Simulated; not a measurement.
# GeSe: a single-point run

The task is a single-point run on GeSe. The structure is shown as the input types it. The cell is built on a prototype (rocksalt) and needn't be the phase found in nature.

Computed with an electronic-structure code (density functional or hybrid calculation with the settings of its input, plane waves (as first typed), unless a step's input says otherwise).

5 further runs of the same task are left out: 1 for a known fault of the program, 4 that didn't finish.

## Step 1: Starting point

The structure is cubic, space group Fm-3m (No. 225). Conventional cell: a = 5.622 Å, b = 5.622 Å, c = 5.622 Å, α = 90.00°, β = 90.00°, γ = 90.00°. Around Ge (site symmetry m-3m) lie 6 Se at 2.81 Å. Se (site symmetry m-3m) is surrounded by 6 Ge at 2.81 Å.

Coordinates:

```
Ge Se
1.0
     0.00000    2.81089    2.81089
     2.81089    0.00000    2.81089
     2.81089    2.81089    0.00000
Ge Se
1 1
Direct
  0.00000 0.00000 0.00000
  0.50000 0.50000 0.50000
```

## Step 2: Input and run

File input.yaml:

```yaml
crystal:
  lattice:
    - [0.0, 2.8108905636, 2.8108905636]
    - [2.8108905636, 0.0, 2.8108905636]
    - [2.8108905636, 2.8108905636, 0.0]
  atoms:
    - { symbol: Ge, position: [0.0, 0.0, 0.0] }
    - { symbol: Se, position: [0.5, 0.5, 0.5] }
kpoints:
  mp_grid: { grid: [6, 6, 6] }
hamiltonian:
  xc: pbesol
scf:
  occupations: { method: fermi_dirac, width: 0.02 }
  n_extra_bands: 4
  max_iter: 3
output:
  forces: true
  stress: true
  eigenvalues: true
```

Started as:

```
> dft run input.yaml --threads 4 --pin off --max-ram 3686MiB --backend cpu --events-out ev --progress --plain --runs-dir out
```

Log:

```text
Warning: RAYON_NUM_THREADS=4 ignored (pool sized by the plan → 4); use --threads N
scf.n_extra_bands = 4 over 15 filled bands (N_el = 30.0): the run solves 19 bands
Engine: dft, x86_64-unknown-linux-gnu
Pseudopotentials: kind: paw
Pseudopotential: Ge, paw, valence charge 14, recommended cutoff 420 eV (normal), Ge.paw
Pseudopotential: Se, paw, valence charge 16, recommended cutoff 420 eV (normal), Se.paw
Functional definition: PBEsol
  exchange = pbesol_x
  correlation = pbesol_c
Crystal: 2 atoms, lattice volume = 44.418 Å³
Basis set: ecut = 420 eV, 893 PW (Γ), exchange–correlation on 54×54×54 points (8 copies of the dense FFT grid, shifted against one another)
Bands: 19, of which v1, the nominal top of the filled ones, is band 15 counted from 1 (14 counted from 0)
Symmetry: 48 space group operations
Space group: Fm-3m (ITA 225), of the structure as read, at distance tolerance 3.5e-5 Å
k-points: 16 of 216
Non-local potential: Ge, projectors of the file, l = 0: 2, l = 1: 2, l = 2: 3, l = 3: 1
Non-local potential: Se, projectors of the file, l = 0: 2, l = 1: 2, l = 2: 3, l = 3: 1
PAW form: soft (Blöchl's): semilocal exchange-correlation on the pseudo side does not see the compensation charge
PAW frozen core: Ge, regenerated for the run's functional, and the local potential with it (the file was generated under x = pbe(κ = 0.804, μ = 0.2195149727645171), c = pbe(β = 0.06672455060314922))
PAW frozen core: Se, regenerated for the run's functional, and the local potential with it (the file was generated under x = pbe(κ = 0.804, μ = 0.2195149727645171), c = pbe(β = 0.06672455060314922))
PAW one-centre angular grid: Ge, 590 points (default); XC on 64 Gauss nodes
PAW one-centre angular grid: Se, 590 points (default); XC on 64 Gauss nodes
Initial density: superposition of atomic densities (neutral atoms: chi_scale 0, normalization atom), corrected by the library's trained network
Initial wavefunctions: pseudopotential atomic-orbital guess
Functional: x = pbesol(κ = 0.804, μ = 0.12345679012345678), c = pbesol(β = 0.046)
SCF iter   1: F=—  HF=-9678.184397 eV  |F-HF|=—  |Δ(HF+E_count)|=         —  Δρ=1.68e-3  dr2=1.30e-3  ethr=1.77e-3  ⟨swp⟩=4.1  Hψ=2923  notcnv=0
preconditioner: auto → none  [insulator: Δε(μ)=0.195 eV  Ē_g=10.090 eV  σ=0.020 eV  W_gap=0.99  n_scr=14 (ndim 8)  ℏωp=17.6 eV  f_vac=0.008  D(μ)=0.03/eV (n_scr^D=0)  ε∞_Penn≈4.0]
SCF iter   2: F=—  HF=-9678.183969 eV  |F-HF|=—  |Δ(HF+E_count)|=   4.27e-4  Δρ=8.12e-4  dr2=2.22e-4  ethr=4.34e-6  ⟨swp⟩=2.1  Hψ=1513  notcnv=0
SCF iter   3: F=—  HF=-9678.184017 eV  |F-HF|=—  |Δ(HF+E_count)|=   4.80e-5  Δρ=3.27e-4  dr2=3.75e-5  ethr=7.41e-7  ⟨swp⟩=2.0  Hψ=1107  notcnv=0
Error: did not converge after 3 iterations: dr2 = 3.75e-5 (threshold 1.00e-7), under the density mixer `msr1`, which `scf.mixing.algorithm: auto` chose by the deck's other keys (type `scf.mixing.algorithm: msr1` to keep it); raise `scf.max_iter`, which need not help a stalled SCF, or adjust the mixing (`scf.mixing`) or, under a smearing, its width (`scf.occupations.width`, in either direction: another width is another result); this SCF holds its density and magnetisation to the symmetry operations that it keeps, and cannot end on a state that breaks one of them: if the state sought breaks one, re-run with `crystal.symmetry.detect: false`, without `crystal.symmetry.time_reversal: true`, on a non-collinear deck whose state breaks time reversal, with `crystal.symmetry.time_reversal: false` beside it (there exact exchange or a DFT+U term alone can polarise the run; a magnetic state wants starting moments), where the deck allows it (that run may end on another state, and need not converge either); this run sums exchange and correlation on more points than the dense box has (`basis.xc_grid`), where a deck that converges on the dense box may not converge: try another level (where the key is left out runs that use forces, runs that use the stress, dielectric runs by a finite field, finite-displacement phonons, runs of phonons.displacement_patterns under a GGA or a meta-GGA, phonons by method: dfpt, dielectric runs by the response, runs on support functions, runs on PAW files under a meta-GGA or a hybrid on one, runs at kind: all_electron or under a hybrid on a GGA, runs under a text's formulas of a gradient, and runs on PAW files that evaluate rPW86 or Becke's exchange or LYP's correlation can take a finer level, which can go by the root key accuracy; a number is taken as typed), or, where it is served, `1`, the dense box, on which forces and the stress change with where the atoms sit on the grid; a lower level also moves a field's Born charges, by the response (dielectric, § Limitations, in the input reference) or by a finite field; under a meta-GGA, try another mixer (`scf.mixing.algorithm: anderson` or `broyden`); mind that the stability of the state on which such a run converges can go unchecked at the default of `scf.lower_state_search`; see `basis.xc_grid`, Limitations — the other mixer that `auto` picks from is left to try (`scf.mixing.algorithm: broyden`); it can need more iterations, either can converge an SCF that the other leaves open, and the two can end on different states; the input reference at `scf.mixing.algorithm` says more, and from which start to try it
```

Wall time 0.85 s (4 threads of an x86-64 CPU, shared host); peak memory 0.31 GiB.

## Step 3: Diagnosis

After 3 cycles the loop was ended unconverged. The density residual dr2 fell from 0.0013 to 3.7e-5 eV (threshold 1.0e-7) and was still falling. Nothing that it prints is a result.

Look at the input: scf.max_iter is 3. The run was allowed too few self-consistency cycles to reach its threshold.

What to do: delete scf.max_iter (the default then holds).

## Step 4: Second try

Besides the cure, the input differs in output requests.

Changes to input.yaml since step 2:

```diff
@@ -15,3 +15,2 @@
   n_extra_bands: 4
-  max_iter: 3
 output:
@@ -20 +19,5 @@
   eigenvalues: true
+  write_density: true
+  write_potential: true
+  elf: true
+  volumetric_format: npy
```

Started as:

```
> dft run input.yaml --threads 4 --pin off --max-ram 3686MiB --backend cpu --events-out ev --progress --plain --runs-dir out
```

From the output:

```text
[...]
Basis set: ecut = 420 eV, 893 PW (Γ), exchange–correlation on 54×54×54 points (8 copies of the dense FFT grid, shifted against one another)
[...]
k-points: 16 of 216
[...]
SCF iter   1: F=—  HF=-9678.184728 eV  |F-HF|=—  |Δ(HF+E_count)|=         —  Δρ=1.60e-3  dr2=1.19e-3  ethr=1.77e-3  ⟨swp⟩=6.1  Hψ=1341  notcnv=0
preconditioner: auto → none  [insulator: Δε(μ)=0.195 eV  Ē_g=10.090 eV  σ=0.020 eV  W_gap=0.99  n_scr=14 (ndim 8)  ℏωp=17.6 eV  f_vac=0.008  D(μ)=0.03/eV (n_scr^D=0)  ε∞_Penn≈4.0]
SCF iter   2: F=—  HF=-9678.183981 eV  |F-HF|=—  |Δ(HF+E_count)|=   7.46e-4  Δρ=7.68e-4  dr2=2.30e-4  ethr=3.96e-6  ⟨swp⟩=2.9  Hψ=723  notcnv=0
[...]
SCF iter   5: F=—  HF=-9678.184028 eV  |F-HF|=—  |Δ(HF+E_count)|=   3.64e-6  Δρ=2.41e-5  dr2=1.77e-7  ethr=8.10e-9  ⟨swp⟩=2.0  Hψ=544  notcnv=0
SCF iter   6: F=-9678.184028 eV  HF=-9678.184028 eV  |F-HF|=5.40e-9  |Δ(HF+E_count)|=   2.21e-7  Δρ=2.58e-6  dr2=2.16e-9  ethr=3.33e-10  ⟨swp⟩=7.8  Hψ=2019  notcnv=0
[...]
SCF converged after 6 iterations
Free energy (F): -9678.184028 eV
[...]
E sigma→0 (E₀):  -9678.183991 eV
[...]
Fermi energy:    9.550991 eV
[...]
  P = ⅓ Tr σ = -2.2511 GPa (-22.511 kbar)
[...]
```

Run time: 1.6 s. Hardware: 4 threads of an x86-64 CPU, shared host; peak memory 0.35 GiB.

Both runs on one scale. The quantity is the density residual dr2, in eV.

| cycle | first try | second try |
| --- | --- | --- |
| 1 | 0.0013 | 0.00119 |
| 2 | 2.2e-4 | 2.3e-4 |
| 3 | 3.7e-5 | 1.1e-5 |
| 4 | - | 2.4e-6 |
| 5 | - | 1.8e-7 |
| 6 | - | 2.2e-9 |

The maps below are laid out on this run's own conventional cell (a, b, c = 5.622, 5.622, 5.622 Å).

Density in a lattice plane of the grid's cell (edges 5.62 and 5.62 Å, at 0.000 of the third edge), which holds Ge and Se.

Ten even steps from ' ' (0.05 e/Å³) to '@' (56.22 e/Å³):
```
==::                  ::==::                  ::
                                                
                                                
                                                
                                                
                                                
                                                
                                                
==::                  ::==::                  ::
%%==..              ..++@@++..              ..==
==::                  ::==::                  ::
                                                
                                                
                                                
                                                
                                                
                                                
                                                
==::                  ::==::                  ::
@@++..              ..==%%==..              ..++
```
Columns run along the first of these edges and rows up along the second, over one cell in 24 and 20 even steps from the bottom left corner. Atoms in the plane (fractional): Ge at (0.00, 0.00), Ge at (0.50, 0.50), Se at (0.00, 0.50), Se at (0.50, 0.00).

ELF in the same plane.

Ten even steps from ' ' (0.03) to '@' (0.79):
```
    ::==++==++##@@@@##==--==##@@@@##++==++==::  
::--==++======**%%@@@@%%%%%%@@@@%%**======++==--
++++++==--::::==##%%@@@@@@@@@@%%##==::::--==++++
++====--::....::==**##%%%%%%##**==::....::--====
**++==--..      ..--==++**++==--..      ..--==++
%%%%##**==::....::--====++====--::....::==**##%%
@@@@@@%%##==::::--==++++++++++==--::::==##%%@@@@
%%%%@@@@%%**======++==--::--==++======**%%@@@@%%
--==##@@@@##++==++==::      ::==++==++##@@@@##==
  ::**@@@@%%**++++==..  ==  ..==++++**%%@@@@**::
--==##@@@@##++==++==::      ::==++==++##@@@@##==
%%%%@@@@%%**======++==--::--==++======**%%@@@@%%
@@@@@@%%##==::::--==++++++++++==--::::==##%%@@@@
%%%%##**==::....::--====++====--::....::==**##%%
**++==--..      ..--==++**++==--..      ..--==++
++====--::....::==**##%%%%%%##**==::....::--====
++++++==--::::==##%%@@@@@@@@@@%%##==::::--==++++
::--==++======**%%@@@@%%%%%%@@@@%%**======++==--
    ::==++==++##@@@@##==--==##@@@@##++==++==::  
==  ..==++++**%%@@@@**::  ::**@@@@%%**++++==..  
```
Columns run along the first of these edges and rows up along the second, over one cell in 24 and 20 even steps from the bottom left corner. Atoms in the plane (fractional): Ge at (0.00, 0.00), Ge at (0.50, 0.50), Se at (0.00, 0.50), Se at (0.50, 0.00).

Both are smooth fields of the valence electrons: close to the nuclei they are not physical.

Outside the cores ELF peaks at 0.80 in the shell around Se, 0.8 Å from Se.

## Step 5: Results

```
                           quantity                        value
                          first try  not converged, 3 SCF cycles
                              cause  too low a cap on iterations
                         second try      converged, 6 SCF cycles
energy (zero set by the potentials)                -9678.1840 eV
                           pressure                    -2.25 GPa
                    gap on the mesh                      0.19 eV
                      largest force                   0.000 eV/Å
```

**Reading.** With the input mended the run converges in 6 SCF cycles.
